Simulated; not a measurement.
Geometry optimisation: input, command and trajectory.

```yaml
crystal:
  lattice:
    - [3.4448436629, 1.988881416, 3.235387216]
    - [-3.4448436629, 1.988881416, 3.235387216]
    - [0.0, -3.9777628321, 3.235387216]
  atoms:
    - { symbol: P, position: [0.797, 0.252, 0.797] }
    - { symbol: P, position: [0.797, 0.797, 0.252] }
    - { symbol: P, position: [0.252, 0.797, 0.797] }
    - { symbol: P, position: [0.203, 0.748, 0.203] }
    - { symbol: P, position: [0.748, 0.203, 0.203] }
    - { symbol: P, position: [0.203, 0.203, 0.748] }
    - { symbol: Ir, position: [0.269, 0.269, 0.269] }
    - { symbol: Ir, position: [0.731, 0.731, 0.731] }
basis:
  ecutwfc: 420
kpoints:
  mp_grid: { grid: [3, 3, 3] }
hamiltonian:
  xc: pbe
scf:
  occupations: { method: gaussian, width: 0.1 }
  lower_state_search: "off"
output:
  forces: true
  stress: true
  eigenvalues: true
relax:
  adjacent_minimum: "off"
  f_tol: 0.04
  max_steps: 70
  cell: { stress_tol: 0.4 }
```

```bash
dft run input.yaml --threads 1 --pin off --max-ram 2560MiB --backend cpu --events-out ev --progress --plain --runs-dir out
```

Theory: DFT PBE, scalar-relativistic, plane waves, PAW.

Of 7 frames 7 are shown, positions in Å and forces in eV/Å; the SCF threshold varies from step to step. Steps run on the plane waves of an earlier cell, with a Pulay correction in the pressure. The basis is chosen afresh for the last frame, the zero of the energies, and at times for earlier ones too; energy and pressure step there, also at an unchanged geometry. The mark taken_back stands on steps that the optimiser undid.

```xyz
8
Lattice="3.4448 1.9889 3.2354 -3.4448 1.9889 3.2354 0.0000 -3.9778 3.2354" Properties=species:S:1:pos:R:3:forces:R:3 pbc="T T T" step=1 free_energy_over_end_meV_per_atom=194.10 pressure_GPa=-0.49
P     1.8774   -1.0839    5.9725   -1.9798    1.1430   -2.0987
P     0.0000    2.1679    5.9725    0.0000   -2.2861   -2.0987
P    -1.8774   -1.0839    5.9725    1.9798    1.1430   -2.0987
P    -1.8774    1.0839    3.7336    1.9798   -1.1430    2.0987
P     1.8774    1.0839    3.7336   -1.9798   -1.1430    2.0987
P     0.0000   -2.1679    3.7336    0.0000    2.2861    2.0987
Ir    0.0000    0.0000    2.6110    0.0000    0.0000   -0.3979
Ir    0.0000    0.0000    7.0952    0.0000    0.0000    0.3979
8
Lattice="3.3893 1.9568 3.0738 -3.3893 1.9568 3.0738 0.0000 -3.9136 3.0738" Properties=species:S:1:pos:R:3:forces:R:3 pbc="T T T" step=2 free_energy_over_end_meV_per_atom=35.55 pressure_GPa=1.77
P     1.7713   -1.0227    5.6136   -0.4912    0.2836   -0.6018
P     0.0000    2.0454    5.6136    0.0000   -0.5672   -0.6018
P    -1.7713   -1.0227    5.6136    0.4912    0.2836   -0.6018
P    -1.7713    1.0227    3.6079    0.4912   -0.2836    0.6018
P     1.7713    1.0227    3.6079   -0.4912   -0.2836    0.6018
P     0.0000   -2.0454    3.6079    0.0000    0.5672    0.6018
Ir    0.0000    0.0000    2.4039    0.0000    0.0000   -0.3400
Ir    0.0000    0.0000    6.8176    0.0000    0.0000    0.3400
8
Lattice="3.4491 1.9914 2.9183 -3.4491 1.9914 2.9183 0.0000 -3.9827 2.9183" Properties=species:S:1:pos:R:3:forces:R:3 pbc="T T T" step=3 free_energy_over_end_meV_per_atom=2.63 pressure_GPa=0.95
P     1.7739   -1.0241    5.3181   -0.0981    0.0566   -0.3066
P     0.0000    2.0483    5.3181    0.0000   -0.1133   -0.3066
P    -1.7739   -1.0241    5.3181    0.0981    0.0566   -0.3066
P    -1.7739    1.0241    3.4367    0.0981   -0.0566    0.3066
P     1.7739    1.0241    3.4367   -0.0981   -0.0566    0.3066
P     0.0000   -2.0483    3.4367    0.0000    0.1133    0.3066
Ir    0.0000    0.0000    2.2463    0.0000    0.0000   -0.2935
Ir    0.0000    0.0000    6.5085    0.0000    0.0000    0.2935
8
Lattice="3.4468 1.9900 2.9206 -3.4468 1.9900 2.9206 0.0000 -3.9801 2.9206" Properties=species:S:1:pos:R:3:forces:R:3 pbc="T T T" step=4 free_energy_over_end_meV_per_atom=0.22 pressure_GPa=0.27
P     1.7610   -1.0167    5.3176   -0.0371    0.0214   -0.1210
P     0.0000    2.0334    5.3176    0.0000   -0.0428   -0.1210
P    -1.7610   -1.0167    5.3176    0.0371    0.0214   -0.1210
P    -1.7610    1.0167    3.4443    0.0371   -0.0214    0.1210
P     1.7610    1.0167    3.4443   -0.0371   -0.0214    0.1210
P     0.0000   -2.0334    3.4443    0.0000    0.0428    0.1210
Ir    0.0000    0.0000    2.2147    0.0000    0.0000    0.0232
Ir    0.0000    0.0000    6.5471    0.0000    0.0000   -0.0232
8
Lattice="3.4379 1.9849 2.9173 -3.4379 1.9849 2.9173 0.0000 -3.9698 2.9173" Properties=species:S:1:pos:R:3:forces:R:3 pbc="T T T" step=5 free_energy_over_end_meV_per_atom=0.69 pressure_GPa=0.26 taken_back
P     1.7661   -1.0197    5.2816   -0.0133    0.0077    0.1382
P     0.0000    2.0393    5.2816    0.0000   -0.0154    0.1382
P    -1.7661   -1.0197    5.2816    0.0133    0.0077    0.1382
P    -1.7661    1.0197    3.4702    0.0133   -0.0077   -0.1382
P     1.7661    1.0197    3.4702   -0.0133   -0.0077   -0.1382
P     0.0000   -2.0393    3.4702    0.0000    0.0154   -0.1382
Ir    0.0000    0.0000    2.2350    0.0000    0.0000    0.0183
Ir    0.0000    0.0000    6.5168    0.0000    0.0000   -0.0183
8
Lattice="3.4449 1.9889 2.9253 -3.4449 1.9889 2.9253 0.0000 -3.9778 2.9253" Properties=species:S:1:pos:R:3:forces:R:3 pbc="T T T" step=6 free_energy_over_end_meV_per_atom=-0.31 pressure_GPa=-0.21
P     1.7622   -1.0174    5.3146   -0.0074    0.0043    0.0039
P     0.0000    2.0348    5.3146    0.0000   -0.0085    0.0039
P    -1.7622   -1.0174    5.3146    0.0074    0.0043    0.0039
P    -1.7622    1.0174    3.4615    0.0074   -0.0043   -0.0039
P     1.7622    1.0174    3.4615   -0.0074   -0.0043   -0.0039
P     0.0000   -2.0348    3.4615    0.0000    0.0085   -0.0039
Ir    0.0000    0.0000    2.2277    0.0000    0.0000    0.0025
Ir    0.0000    0.0000    6.5483    0.0000    0.0000   -0.0025
8
Lattice="3.4449 1.9889 2.9253 -3.4449 1.9889 2.9253 0.0000 -3.9778 2.9253" Properties=species:S:1:pos:R:3:forces:R:3 pbc="T T T" step=7 free_energy_over_end_meV_per_atom=0.00 pressure_GPa=-0.22
P     1.7622   -1.0174    5.3146   -0.0075    0.0043    0.0038
P     0.0000    2.0348    5.3146    0.0000   -0.0086    0.0038
P    -1.7622   -1.0174    5.3146    0.0075    0.0043    0.0038
P    -1.7622    1.0174    3.4615    0.0075   -0.0043   -0.0038
P     1.7622    1.0174    3.4615   -0.0075   -0.0043   -0.0038
P     0.0000   -2.0348    3.4615    0.0000    0.0086   -0.0038
Ir    0.0000    0.0000    2.2277    0.0000    0.0000    0.0024
Ir    0.0000    0.0000    6.5483    0.0000    0.0000   -0.0024
```

The start puts this composition into another compound's structure type, which needn't suit it. At the end the space group is R-3m (tolerance 0.05 Å).

The run took 18 s on 1 thread of Arm Neoverse V1 (shared host), peak memory 0.36 GiB.

The k mesh is coarse. Spin–orbit coupling is left out, which can shift energies with elements as heavy as these.